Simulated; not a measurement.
## Au(110) / 3 layers Ag(110) / Au(110): resistance against film thickness

Wanted: interface resistance and thickness dependence for Au(110) / 3 layers Ag(110) / Au(110).

Method: plane-wave DFT, LDA, PAW files; ballistic transport by layer matching (Landauer), zero bias.

Most raw output is cut from this account.

## 1. Set-up

The cell holds 15 atoms: 12 Au and 3 Ag. Its edges and angles: a = 2.884 Å, b = 4.078 Å, c = 21.797 Å, α = 84.6°, β = 86.2°, γ = 90.0°. It derives from Au and Ag. Regions: lead, 12 atoms (12 Au); films, 3 atoms (3 Ag). The structure is stacked along c, and the current runs across the ab planes.

## 2. With 3 layers

The film is laid into the lead at the lead's in-plane lattice, and the cell closes on the lead's own image. The mesh across the current, 26×18, is finer than the density's, because channels open and close sharply across the zone. Energies from -1 to 1 eV in steps of 0.036 eV cover the slope of the Fermi function at 300 K, so the program can form a conductance.

Contents of input.yaml:

```yaml
crystal:
  lattice:
    - [2.8837582304, 0.0, 0.0]
    - [0.0, 4.07825, 0.0]
    - [1.4418791152, 2.039125, 21.6535328175]
  atoms:
    - { symbol: Au, position: [0.9833528422, 0.9833528422, 0.0332943157] }
    - { symbol: Au, position: [0.4500585265, 0.4500585265, 0.0998829471] }
    - { symbol: Au, position: [0.9167642108, 0.9167642108, 0.1664715785] }
    - { symbol: Au, position: [0.3834698951, 0.3834698951, 0.2330602099] }
    - { symbol: Au, position: [0.8501755794, 0.8501755794, 0.2996488413] }
    - { symbol: Au, position: [0.3168812637, 0.3168812637, 0.3662374727] }
    - { symbol: Ag, position: [0.7834894039, 0.7834894039, 0.4330211922] }
    - { symbol: Ag, position: [0.25, 0.25, 0.5] }
    - { symbol: Ag, position: [0.7165105961, 0.7165105961, 0.5669788078] }
    - { symbol: Au, position: [0.1831187363, 0.1831187363, 0.6337625273] }
    - { symbol: Au, position: [0.6498244206, 0.6498244206, 0.7003511587] }
    - { symbol: Au, position: [0.1165301049, 0.1165301049, 0.7669397901] }
    - { symbol: Au, position: [0.5832357892, 0.5832357892, 0.8335284215] }
    - { symbol: Au, position: [0.0499414735, 0.0499414735, 0.9001170529] }
    - { symbol: Au, position: [0.5166471578, 0.5166471578, 0.9667056843] }
kpoints:
  mp_grid: { grid: [13, 9, 2] }
hamiltonian:
  xc: lda
scf:
  occupations: { method: fermi_dirac, width: 0.1 }
output:
  transmission: { leads: [[0, 1]], kmesh: [26, 18], e_range: [-1.0, 1.0], de: 0.036 }
  write_potential: true
  write_density: true
  volumetric_format: npy
  elf: true
```

On the command line:

```console
$ dft run input.yaml --threads 4 --pin off --max-ram 8192MiB --backend cpu --events-out ev --progress --plain --runs-dir out
```

The job ended after 25 min (4 threads of Arm Neoverse N1, shared host; peak memory 3.4 GiB; 1.5 h of CPU time).

Numbers from this step:

```
free energy                                                                : -176754.0415 eV
energy at zero smearing                                                    : -176753.9770 eV
Fermi energy                                                               : 19.71 eV
cell area                                                                  : 11.76 Å²
step of the lead's potential                                               : 0.2 meV
ballistic conductance of the lead                                          : 9.18e14 S/m²
estimated errors of the lead's conductance                                 : 0, 4.9, 0 % (band edges, k-mesh, distance from neutral)
lead conductance per cell                                                  : 1.393 G₀
conductance of the junction                                                : 8.27e14 S/m²
junction conductance per cell                                              : 1.255 G₀
estimated errors of the junction's conductance                             : 0, 0, 5.1, 0, 0 % (energy step, band edges, k-mesh, leads' steps, distance from neutral)
area resistance that the stack adds (contact term taken off, spin by spin) : 0.1194 fΩ m²
```

Per spin. Transmission, zone mean against energy, zero at the Fermi level:

| energy (eV) | transmission, zone mean |
| --- | --- |
| -1.000 | 1.07 |
| -0.964 | 1.08 |
| -0.892 | 1.09 |
| -0.856 | 1.11 |
| -0.784 | 1.13 |
| -0.748 | 1.13 |
| -0.676 | 1.15 |
| -0.640 | 1.16 |
| -0.568 | 1.18 |
| -0.532 | 1.18 |
| -0.460 | 1.19 |
| -0.424 | 1.19 |
| -0.352 | 1.20 |
| -0.316 | 1.21 |
| -0.244 | 1.23 |
| -0.208 | 1.23 |
| -0.136 | 1.24 |
| -0.100 | 1.26 |
| -0.028 | 1.26 |
| 0.008 | 1.25 |
| 0.080 | 1.26 |
| 0.116 | 1.26 |
| 0.188 | 1.28 |
| 0.224 | 1.28 |
| 0.296 | 1.29 |
| 0.332 | 1.30 |
| 0.404 | 1.32 |
| 0.440 | 1.32 |
| 0.476 | 1.33 |
| 0.512 | 1.31 |
| 0.548 | 1.29 |
| 0.620 | 1.30 |
| 0.656 | 1.30 |
| 0.728 | 1.32 |
| 0.764 | 1.32 |
| 0.836 | 1.33 |
| 0.872 | 1.33 |
| 0.908 | 1.33 |
| 0.944 | 1.32 |
| 0.980 | 1.32 |

Per spin. Open channels, zone mean, lead against energy, zero at the Fermi level:

energy (eV), open channels, zone mean, lead and a bar from the least value:
```
   -1.000       1.19 
   -0.928       1.20 #
   -0.856       1.24 ####
   -0.784       1.25 ######
   -0.712       1.27 #######
   -0.676       1.27 #######
   -0.604       1.30 ##########
   -0.532       1.31 ###########
   -0.460       1.32 ############
   -0.388       1.35 ##############
   -0.316       1.36 ###############
   -0.244       1.36 ################
   -0.172       1.36 ################
   -0.100       1.40 ###################
   -0.028       1.40 ###################
    0.008       1.39 ###################
    0.080       1.39 ###################
    0.152       1.43 ######################
    0.224       1.43 ######################
    0.296       1.45 ########################
    0.368       1.46 #########################
    0.440       1.47 ##########################
    0.512       1.46 #########################
    0.584       1.44 #######################
    0.656       1.46 #########################
    0.692       1.46 #########################
    0.764       1.48 ###########################
    0.836       1.49 ############################
    0.908       1.51 ##############################
    0.980       1.50 ############################
```

Transmission over k1 and k2. At 0.0080 eV from the Fermi level.

Values, 12 rows by 16 columns, each cell a mean:
```
1.57 1.39 1.54 1.69 1.66 1.71 1.57 0.65 0.66 0.83 1.81 1.67 1.67 1.69 1.40 1.48
1.43 0.93 1.13 1.40 1.66 1.64 1.75 1.86 1.89 1.82 1.71 1.63 1.66 1.27 0.98 1.00
1.43 0.96 1.00 1.00 1.04 1.45 1.60 1.66 1.68 1.65 1.51 1.32 1.00 1.00 0.99 0.92
1.53 0.99 1.00 1.00 1.00 1.00 1.26 1.58 1.59 1.51 1.10 1.00 1.00 1.00 1.00 0.98
1.60 1.00 1.00 1.00 1.00 1.00 1.00 1.00 1.06 1.00 1.00 1.00 1.00 1.00 1.00 1.00
1.60 1.00 1.00 1.00 1.00 1.00 1.00 1.00 1.00 1.00 1.00 1.00 1.00 1.00 1.00 1.00
1.60 1.00 1.00 1.00 1.00 1.00 1.00 1.00 1.03 1.00 1.00 1.00 1.00 1.00 1.00 1.00
1.57 1.00 1.00 1.00 1.00 1.00 1.08 1.37 1.42 1.31 1.00 1.00 1.00 1.00 1.00 0.99
1.46 0.97 1.00 1.00 1.02 1.22 1.56 1.64 1.65 1.63 1.40 1.16 1.00 1.00 0.99 0.94
1.36 0.90 0.99 1.16 1.48 1.64 1.69 1.77 1.80 1.74 1.66 1.58 1.45 1.00 0.96 0.87
1.59 1.20 1.48 1.71 1.64 1.69 1.70 1.29 1.31 1.37 1.79 1.65 1.65 1.76 1.22 1.40
1.54 1.54 1.53 1.66 1.71 1.73 1.45 0.00 0.00 0.30 1.84 1.71 1.71 1.60 1.53 1.54
```
Columns: k1 (b1) from -0.5 to 0.462; rows upwards: k2 (b2) from -0.5 to 0.444.

Open channels over k1 and k2. At 0.0080 eV from the Fermi level.

Ten even steps from '_' (0.00) to '@' (2.00):
```
@@@@@@@@@@@@@@@@@@@@@@__________@@@@@@@@@@@@@@@@@@@@
@@@@++++@@@@@@@@@@@@@@@@@@@@@@@@@@@@@@@@@@@@@@++++@@
@@++++++++++@@@@@@@@@@@@@@@@@@@@@@@@@@@@@@++++++++++
@@++++++++++++++@@@@@@@@@@@@@@@@@@@@@@++++++++++++++
@@++++++++++++++++++@@@@@@@@@@@@@@++++++++++++++++++
@@++++++++++++++++++++@@@@@@@@@@++++++++++++++++++++
@@++++++++++++++++++++++++@@++++++++++++++++++++++++
@@++++++++++++++++++++++++++++++++++++++++++++++++++
@@++++++++++++++++++++++++++++++++++++++++++++++++++
@@++++++++++++++++++++++++++++++++++++++++++++++++++
@@++++++++++++++++++++++++@@++++++++++++++++++++++++
@@++++++++++++++++++++@@@@@@@@@@++++++++++++++++++++
@@++++++++++++++++++@@@@@@@@@@@@@@++++++++++++++++++
@@++++++++++++++@@@@@@@@@@@@@@@@@@@@@@++++++++++++++
@@++++++++++@@@@@@@@@@@@@@@@@@@@@@@@@@@@@@++++++++++
@@@@++++@@@@@@@@@@@@@@@@@@@@@@@@@@@@@@@@@@@@@@++++@@
@@@@@@@@@@@@@@@@@@@@@@__________@@@@@@@@@@@@@@@@@@@@
@@@@@@@@@@@@@@@@@@@@@@__________@@@@@@@@@@@@@@@@@@@@
```
Columns: k1 (b1) from -0.5 to 0.462; rows upwards: k2 (b2) from -0.5 to 0.444.

ELF in the cb plane at fractional x = 0.183, with atoms of Ag and Au within 0.2 Å of it. It is the smooth field of the valence electrons, not physical close to the nuclei.

Ten even steps from '0' (0.12) to '9' (0.74), each cell a mean:
```
66410135543101233210000000000000111233211124
54310124442101233320000010000000000111111111
22111112321101122210000010000000000000011110
11122211111111111111110000000000000000011110
01234321112333211112321100000000000000011110
01245531013565311134553210123210111221111110
01245431013666421246774211256521123454211112
11123321012565421247775211489851124677421135
22111111111343211135664211379851125898621257
54211112221111111113443210256631124788621257
66410124432101112111121110012210123566421146
```
Columns run along c (16.0 Å, from fractional 0.03 to 0.77 of the cell), rows up along b (4.1 Å). Atoms in or near the plane, at fractional coordinates: Ag at (0.50, 0.25), Au at (0.63, 0.18).

Electrostatic potential energy in the cb plane at fractional x = 0.183, with atoms of Ag and Au within 0.2 Å of it. With pseudopotentials it is smooth inside the atoms' cores, unlike the true potential.

Ten even steps from '0' (-28 eV) to '9' (23 eV), each cell a mean:
```
01599974247999877899999999999999999877899985
35799985458999876799999989999999999999999999
88999998778999987899999989999999999999999999
99988899999999999999999999999999999999999999
99865689998767899998789999999999999999999999
99853379997312699974247999876799999889999999
99863479996201489850004899643469997535899998
99987789997312589840003898520148984000489973
78999999999756899972014898520148982000179840
34899998889999999987558999743358984000179830
01699985568999988999999999987789997311589850
```
Columns run along c (16.0 Å, from fractional 0.03 to 0.77 of the cell; values clipped at the 3rd and 97th percentile), rows up along b (4.1 Å). Atoms in or near the plane, at fractional coordinates: Ag at (0.50, 0.25), Au at (0.63, 0.18).

Valence density in the cb plane at fractional x = 0.183, with atoms of Ag and Au within 0.2 Å of it. It is the smooth field of the valence electrons, not physical close to the nuclei.

Ten steps, logarithmic in the rise over the least value, from '0' (0 e/Å³) to '9' (15 e/Å³), each cell a mean:
```
76421135653101233311001111001100011233211124
55311134553101234320001121000000100011111112
32211123332101133310001121000001110000011110
11122211111221112211111111000001110000011110
01244421112344211122321110111100000000011110
01256531113676421135653101234321011222111111
01245531114677521257875211478741113565311122
11133321113576421257886312589962125787521236
32212211112344311146775212589963126899731258
65311122321122111123443111368752125898631368
76421134542101122211111100124321013677521257
```
Columns run along c (16.0 Å, from fractional 0.03 to 0.77 of the cell), rows up along b (4.1 Å). Atoms in or near the plane, at fractional coordinates: Ag at (0.50, 0.25), Au at (0.63, 0.18).

The lead's potential steps by 0.2 meV from period to period, small in itself. The program estimates the junction's conductance to 5.1 % from the k-mesh, 0 % from the leads' distance from neutral and 0 % from their steps.

By hand: 1/G − 1/G_lead = 1/0.8269 − 1/0.9175 = 0.119 fΩ m² with G in 10¹⁵ S/m².

## 3. With 5 layers, k-mesh 13×9×1, film layers 5

The stack now holds 5 film layers; the k-mesh follows the cell, and the energies span -0.27 to 0.27 eV.

System of this step: Au(110) / 5 layers Ag(110) / Au(110). The cell holds 17 atoms: 12 Au and 5 Ag. Cell: a = 2.884 Å, b = 4.078 Å, c = 24.681 Å, α = 85.3°, β = 86.7°, γ = 90.0°. It derives from Au and Ag. Regions: lead, 12 atoms (12 Au); films, 5 atoms (5 Ag). The structure is stacked along c, and the current runs across the ab planes.

Contents of input.yaml:

```yaml
crystal:
  lattice:
    - [2.8837582304, 0.0, 0.0]
    - [0.0, 4.07825, 0.0]
    - [1.4418791152, 2.039125, 24.5541884411]
  atoms:
    - { symbol: Au, position: [0.9853194179, 0.9853194179, 0.0293611642] }
    - { symbol: Au, position: [0.4559582538, 0.4559582538, 0.0880834925] }
    - { symbol: Au, position: [0.9265970896, 0.9265970896, 0.1468058208] }
    - { symbol: Au, position: [0.3972359254, 0.3972359254, 0.2055281491] }
    - { symbol: Au, position: [0.8678747613, 0.8678747613, 0.2642504774] }
    - { symbol: Au, position: [0.3385135971, 0.3385135971, 0.3229728057] }
    - { symbol: Ag, position: [0.809066412, 0.809066412, 0.3818671759] }
    - { symbol: Ag, position: [0.279533206, 0.279533206, 0.440933588] }
    - { symbol: Ag, position: [0.75, 0.75, 0.5] }
    - { symbol: Ag, position: [0.220466794, 0.220466794, 0.559066412] }
    - { symbol: Ag, position: [0.690933588, 0.690933588, 0.6181328241] }
    - { symbol: Au, position: [0.1614864029, 0.1614864029, 0.6770271943] }
    - { symbol: Au, position: [0.6321252387, 0.6321252387, 0.7357495226] }
    - { symbol: Au, position: [0.1027640746, 0.1027640746, 0.7944718509] }
    - { symbol: Au, position: [0.5734029104, 0.5734029104, 0.8531941792] }
    - { symbol: Au, position: [0.0440417462, 0.0440417462, 0.9119165075] }
    - { symbol: Au, position: [0.5146805821, 0.5146805821, 0.9706388358] }
kpoints:
  mp_grid: { grid: [13, 9, 1] }
hamiltonian:
  xc: lda
scf:
  occupations: { method: fermi_dirac, width: 0.1 }
output:
  transmission:
    leads: [[0, 1]]
    kmesh: [26, 18]
    e_range: [-0.27, 0.27]
    de: 0.036
  write_potential: true
  write_density: true
  volumetric_format: npy
```

The job ended after 11 min (4 threads; peak memory 2.7 GiB; 40 min of CPU time).

This step gave:

```yaml
free_energy: -191670.3301 eV
energy_at_zero_smearing: -191670.2634 eV
fermi_energy: 19.35 eV
estimated_errors_of_the_lead_s_conductance: 0, 4.8, 0 % (band edges, k-mesh, distance from neutral)
lead_conductance_per_cell: 1.394 G₀
conductance_of_the_junction: 8.26e14 S/m²
junction_conductance_per_cell: 1.253 G₀
estimated_errors_of_the_junction_s_conductance: 0, 0, 4.3, 0, 0 % (energy step, band edges, k-mesh, leads' steps, distance from neutral)
area_resistance_that_the_stack_adds_contact_term_taken_off_spin_by_spin: 0.1219 fΩ m²
```

Per spin. Transmission, zone mean against energy, zero at the Fermi level:

| energy (eV) | transmission, zone mean |
| --- | --- |
| -0.270 | 1.22 |
| -0.234 | 1.22 |
| -0.198 | 1.23 |
| -0.162 | 1.23 |
| -0.126 | 1.23 |
| -0.090 | 1.24 |
| -0.054 | 1.25 |
| -0.018 | 1.26 |
| 0.018 | 1.25 |
| 0.054 | 1.25 |
| 0.090 | 1.26 |
| 0.126 | 1.26 |
| 0.162 | 1.27 |
| 0.198 | 1.29 |
| 0.234 | 1.28 |
| 0.270 | 1.29 |

The conductance of the junction is 8.3e14 S/m², 0.14 % under the 8.3e14 S/m² of the last finished run, within the error estimates, leads' steps apart, of 5.1 and 4.3 %.

## 4. With 6 layers, k-mesh 13×9×1, film layers 6

The stack now holds 6 film layers; the k-mesh follows the cell, and the energies span -0.27 to 0.27 eV.

System of this step: Au(110) / 6 layers Ag(110) / Au(110). The cell holds 18 atoms: 12 Au and 6 Ag. Cell: a = 2.884 Å, b = 4.078 Å, c = 26.005 Å, α = 90.0°, β = 90.0°, γ = 90.0°. It derives from Au and Ag. Regions: lead, 12 atoms (12 Au); films, 6 atoms (6 Ag). The structure is stacked along c, and the current runs across the ab planes.

input.yaml, the sections that differ from step 3:

```yaml
crystal:
  lattice:
    - [2.8837582304, 0.0, 0.0]
    - [0.0, 4.07825, 0.0]
    - [0.0, 0.0, 26.0045162529]
  atoms:
    - { symbol: Au, position: [0.0, 0.0, 0.0277236289] }
    - { symbol: Au, position: [0.5, 0.5, 0.0831708866] }
    - { symbol: Au, position: [0.0, 0.0, 0.1386181444] }
    - { symbol: Au, position: [0.5, 0.5, 0.1940654021] }
    - { symbol: Au, position: [0.0, 0.0, 0.2495126598] }
    - { symbol: Au, position: [0.5, 0.5, 0.3049599176] }
    - { symbol: Ag, position: [0.0, 0.0, 0.3605696221] }
    - { symbol: Ag, position: [0.5, 0.5, 0.4163417732] }
    - { symbol: Ag, position: [0.0, 0.0, 0.4721139244] }
    - { symbol: Ag, position: [0.5, 0.5, 0.5278860756] }
    - { symbol: Ag, position: [0.0, 0.0, 0.5836582268] }
    - { symbol: Ag, position: [0.5, 0.5, 0.6394303779] }
    - { symbol: Au, position: [0.0, 0.0, 0.6950400824] }
    - { symbol: Au, position: [0.5, 0.5, 0.7504873402] }
    - { symbol: Au, position: [0.0, 0.0, 0.8059345979] }
    - { symbol: Au, position: [0.5, 0.5, 0.8613818556] }
    - { symbol: Au, position: [0.0, 0.0, 0.9168291134] }
    - { symbol: Au, position: [0.5, 0.5, 0.9722763711] }
# kpoints, hamiltonian, scf, output: as in step 3
```

Wall time 12 min (4 threads); peak memory 2.3 GiB; 25 min of CPU time.

This step gave:

```
free energy                                                                : -199128.4889 eV
energy at zero smearing                                                    : -199128.4175 eV
Fermi energy                                                               : 19.27 eV
step of the lead's potential                                               : 0.6 meV
ballistic conductance of the lead                                          : 9.17e14 S/m²
estimated errors of the lead's conductance                                 : 0, 5.1, 0 % (band edges, k-mesh, distance from neutral)
lead conductance per cell                                                  : 1.392 G₀
junction conductance per cell                                              : 1.254 G₀
estimated errors of the junction's conductance                             : 0, 0, 5.1, 0, 0 % (energy step, band edges, k-mesh, leads' steps, distance from neutral)
area resistance that the stack adds (contact term taken off, spin by spin) : 0.1199 fΩ m²
```

Per spin. The transmission, zone mean by energy, zero at the Fermi level:

| energy (eV) | transmission, zone mean |
| --- | --- |
| -0.270 | 1.22 |
| -0.234 | 1.22 |
| -0.198 | 1.23 |
| -0.162 | 1.24 |
| -0.126 | 1.25 |
| -0.090 | 1.26 |
| -0.054 | 1.26 |
| -0.018 | 1.25 |
| 0.018 | 1.25 |
| 0.054 | 1.26 |
| 0.090 | 1.26 |
| 0.126 | 1.27 |
| 0.162 | 1.28 |
| 0.198 | 1.28 |
| 0.234 | 1.29 |
| 0.270 | 1.30 |

The conductance of the junction is 8.3e14 S/m², 0.074 % over the 8.3e14 S/m² of the last finished run, within the error estimates, leads' steps apart, of 4.3 and 5.1 %.

(Part 1 of 2 ends here.)

[Logs are printed without paths, hosts, clocks, repeated set-up lines and the standing remarks that a program may print on its own settings, such as how far it seeks lower states.]

[Hosts, paths, dates, database ids (printed as entryN), source tags and the programs' standing remarks are cut or masked in the printed files.]
